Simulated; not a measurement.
Input and command of a plane-wave DFT calculation:

```yaml
crystal:
  lattice:
    - [4.6290275664, 0.0, 0.0]
    - [-2.3145137832, 4.0088554674, 0.0]
    - [0.0, 0.0, 4.8854582372]
  atoms:
    - { symbol: In, position: [0.0, 0.0, 0.0] }
    - { symbol: As, position: [0.0, 0.0, 0.5] }
    - { symbol: As, position: [0.3333333333, 0.6666666667, 0.0] }
    - { symbol: As, position: [0.6666666667, 0.3333333333, 0.0] }
basis:
  ecutwfc: 420
kpoints:
  mp_grid: { grid: [6, 6, 4] }
hamiltonian:
  xc: pbe
scf:
  occupations: { method: gaussian, width: 0.1 }
  lower_state_search: "off"
output:
  forces: true
  stress: true
  eigenvalues: true
```

```bash
dft run input.yaml --threads 1 --pin off --max-ram 2560MiB --backend cpu --events-out ev --progress --plain --runs-dir out
```

Processor: Intel(R) Xeon(R) Platinum 8259CL CPU @ 2.50GHz (Skylake/Cascade Lake), 1 thread, on a host shared with other jobs.

How long does it run, and how much memory does it take?

About 4.9 s on 1 thread of Intel(R) Xeon(R) Platinum 8259CL CPU @ 2.50GHz (Skylake/Cascade Lake), with other jobs on the host, peak memory 0.44 GiB. It solves 35 bands at 21 k points (the mesh reduced by the symmetry that the task leaves, which can be less than the crystal's) with about 1763 plane waves, in 6 SCF iterations.
